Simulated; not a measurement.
**Ba2Nb2SiN2: competing structures**

Theory: DFT PBE, scalar-relativistic, plane waves, PAW. All cells share a 420 eV cutoff and Γ-centred k meshes spaced at most about 0.3 Å⁻¹ (about 0.25 or finer for metals, 2π included). No spin polarisation.

Formation energies are uncorrected and refer to the elements' standard structures at the same level (N₂ as a molecule).

Temperature and zero-point effects are left out. Only the structures computed here compete, so a lower one can exist.

Invented guesses were relaxed alike, and ends that match in structure were merged. ΔE counts from the first row. Coordination counts Ba, Nb or Si atoms around N (for each partner element, those within 1.25 times its shortest distance or 1.15 times the sum of covalent radii, where it is the nearest in units of that sum or under 1.3; a plus sign parts groups by distance over the sum of covalent radii).

| # | reached from | type and space group | atoms | Å³/atom | coordination | ΔE (meV/atom) | gap on mesh (eV) |
| --- | --- | --- | --- | --- | --- | --- | --- |
| 1 | random cell | P-3m1 (No. 164) | 7 | 29.3 | N 1+3 | 0 | 0.00 |
| 2 | random cell | P4mm (No. 99) | 7 | 24.1 | N 1+4 | 176 | 0.00 |
| 3 | random cell | C2/m (No. 12) | 7 | 23.2 | N 4+1 | 515 | 0.00 |

The lowest: Space group P-3m1 (No. 164), trigonal, a = 4.395 Å, c = 12.281 Å. Around Ba lie 3 N at 2.66 Å, 1 Si at 3.47 Å and 3 Nb at 3.66 Å; Nb is surrounded by 1 N at 1.86 Å, 3 Si at 2.67 Å, 3 Nb at 3.03 Å and 3 Ba at 3.66 Å; Si is surrounded by 6 Nb at 2.67 Å and 2 Ba at 3.47 Å; N is surrounded by 1 Nb at 1.86 Å and 3 Ba at 2.66 Å. Its energy over the elements is −0.58 eV/atom. A negative formation energy is needed for stability but isn't enough: competing phases decide. An observed structure of this formula, if there is one, may be missing.

Space group P-3m1 (No. 164). a = 4.395 Å, b = 4.395 Å, c = 12.281 Å, α = 90.00°, β = 90.00°, γ = 120.00°
| atom | site | symmetry | x | y | z |
| --- | --- | --- | --- | --- | --- |
| Ba | 2c | 3m. | 0.0000 | 0.0000 | 0.2172 |
| Nb | 2d | 3m. | 0.3333 | 0.6667 | 0.5676 |
| Si | 1b | -3m. | 0.0000 | 0.0000 | 0.5000 |
| N | 2d | 3m. | 0.3333 | 0.6667 | 0.7188 |

The second: Space group P4mm (No. 99), tetragonal, a = 5.057 Å, c = 6.598 Å. Around Ba on its first site lie 4 N at 2.66 Å, 2 Si at 3.22–3.38 Å, 4 Ba at 3.59 Å and 4 Nb at 3.66 Å; around Nb lie 1 N at 1.81 Å, 2 Si at 2.63 Å, 4 Nb at 3.58 Å, 2 Ba at 3.66 Å and 2 Ba at 3.90 Å; Si is surrounded by 4 Nb at 2.63 Å and 2 Ba at 3.22–3.38 Å; around N lie 1 Nb at 1.81 Å and 4 Ba at 2.66–2.78 Å; 1 more site not described. Counting Ba, Nb or Si atoms around N, the first has N 1+3 and the second has N 1+4. Cells relaxed within their symmetry can be saddle points. Some structure types and database cells were kept out of the candidates from the start, so a known form may be missing.
